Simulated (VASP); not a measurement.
# GaAs: supercell bands unfolded

GaAs, F-43m (no. 216), 16 atoms in the cell. PBE, bands of a supercell unfolded onto the primitive cell; PAW potentials As, Ga_d (PBE set).

## Input

INCAR.step1:
```
SYSTEM = GaAs
PREC = Accurate ; ENCUT = 450
EDIFF = 1E-6 ; ISMEAR = 0
SIGMA = 0.02 ; LASPH = .TRUE.
LREAL = .FALSE. ; ALGO = Normal
NELM = 120 ; LWAVE = .FALSE.
LCHARG = .FALSE. ; NBANDS = 16
KPAR = 2 ; GGA = PE
```

INCAR.step2, as INCAR.step1 but for:
```
- LREAL = .FALSE.
- LWAVE = .FALSE.
- NBANDS = 16
- KPAR = 2
+ LREAL = Auto
+ LWAVE = .TRUE.
+ NBANDS = 86
+ NCORE = 4
```

INCAR.step3, as INCAR.step2 but for:
```
- NELM = 120
- LWAVE = .TRUE.
- NCORE = 4
+ NELM = 3
+ ISTART = 1
+ LWAVE = .FALSE.
+ LKPROJ = .TRUE.
+ NPAR = 1
```

KPOINTS.step1:
```
k-points
0
Gamma
  6 6 6
```

KPOINTS.step2:
```
k-points
0
Gamma
  3 3 3
```

POSCAR.prim:
```
GaAs
1.0
    0.0000000000      2.8268500000      2.8268500000
    2.8268500000      0.0000000000      2.8268500000
    2.8268500000      2.8268500000      0.0000000000
As Ga
1 1
Direct
    0.7500000000      0.7500000000      0.7500000000
    0.0000000000      0.0000000000      0.0000000000
```

POSCAR.step1:
```
GaAs
1.0
    0.0000000000      2.8268500000      2.8268500000
    2.8268500000      0.0000000000      2.8268500000
    2.8268500000      2.8268500000      0.0000000000
As Ga
1 1
Direct
    0.7500000000      0.7500000000      0.7500000000
    0.0000000000      0.0000000000      0.0000000000
```

POSCAR.step2:
```
GaAs
1.0
    0.0000000000      5.6537000000      5.6537000000
    5.6537000000      0.0000000000      5.6537000000
    5.6537000000      5.6537000000      0.0000000000
As Ga
8 8
Direct
    0.3750000000      0.3750000000      0.3750000000
    0.3750000000      0.3750000000      0.8750000000
    0.3750000000      0.8750000000      0.3750000000
    0.3750000000      0.8750000000      0.8750000000
    0.8750000000      0.3750000000      0.3750000000
    0.8750000000      0.3750000000      0.8750000000
    0.8750000000      0.8750000000      0.3750000000
    0.8750000000      0.8750000000      0.8750000000
    0.0000000000      0.0000000000      0.0000000000
    0.0000000000      0.0000000000      0.5000000000
    0.0000000000      0.5000000000      0.0000000000
    0.0000000000      0.5000000000      0.5000000000
    0.5000000000      0.0000000000      0.0000000000
    0.5000000000      0.0000000000      0.5000000000
    0.5000000000      0.5000000000      0.0000000000
    0.5000000000      0.5000000000      0.5000000000
```

Commands (each step's output is kept before the next begins):
```
cat potpaw_PBE.64/As/POTCAR potpaw_PBE.64/Ga_d/POTCAR > POTCAR
cp INCAR.step1 INCAR
cp KPOINTS.step1 KPOINTS
cp POSCAR.step1 POSCAR
mpirun -np 4 vasp_std > vasp.out
rm WAVECAR CHG
cp INCAR.step2 INCAR
cp KPOINTS.step2 KPOINTS
cp POSCAR.step2 POSCAR
mpirun -np 4 vasp_std > vasp.out
cp INCAR.step3 INCAR
mpirun -np 1 vasp_std > vasp.out
```

## Result

- Gap after unfolding (eV): 0.52
- Smallest direct gap after unfolding (eV): 0.52
- Mean change of the direct gaps against the primitive cell (eV): 0.000

Levels next to the gap by k point of the primitive cell, with the weight of each level there (of the pseudo-orbitals, which aren't normalised, so it needn't be 1 for a state of one k point):

| k point | Highest filled (eV) | Weight | Lowest empty (eV) | Weight | Gap there in the primitive cell (eV) |
|---|---|---|---|---|---|
| (0, 0, 0) | 3.94 | 1.05 | 4.46 | 1.39 | 0.52 |
| (0.167, 0, 0) | 3.56 | 1.05 | 5.57 | 1.23 | 2.01 |
| (-0.5, 0, 0) | 2.80 | 1.05 | 4.94 | 1.21 | 2.14 |
| (-0.333, 0, 0) | 3.01 | 1.05 | 5.15 | 1.21 |  |
| (-0.167, 0.167, 0) | 3.41 | 1.05 | 6.52 | 1.20 | 3.11 |
| (0.167, 0.167, 0) | 2.93 | 1.05 | 6.45 | 1.10 | 3.52 |
| (-0.333, 0.167, 0) | 2.74 | 1.05 | 6.40 | 1.16 | 3.67 |
| (-0.333, -0.333, 0) | 1.71 | 1.05 | 5.51 | 1.06 |  |
| (0.167, -0.5, 0) | 2.30 | 1.05 | 6.26 | 1.13 |  |
| (0.333, 0.167, 0) | 2.37 | 1.05 | 6.44 | 1.11 | 4.07 |
| (-0.5, -0.5, 0) | 1.26 | 1.05 | 5.40 | 1.04 | 4.14 |
| (0.333, -0.333, 0) | 1.98 | 1.05 | 6.17 | 1.08 |  |
| (-0.333, -0.5, 0) | 1.56 | 1.05 | 5.79 | 1.06 |  |
| (0.333, 0.167, -0.5) | 1.89 | 1.05 | 7.37 | 1.09 |  |
| (-0.167, 0.167, -0.5) | 1.48 | 1.05 | 7.54 | 1.12 |  |
| (-0.333, 0.167, -0.5) | 0.74 | 1.05 | 7.21 | 1.04 |  |

VASP 6.6.1 took 53 s on 4 cores (Intel Xeon 6975P-C (Granite Rapids)), a shared host.
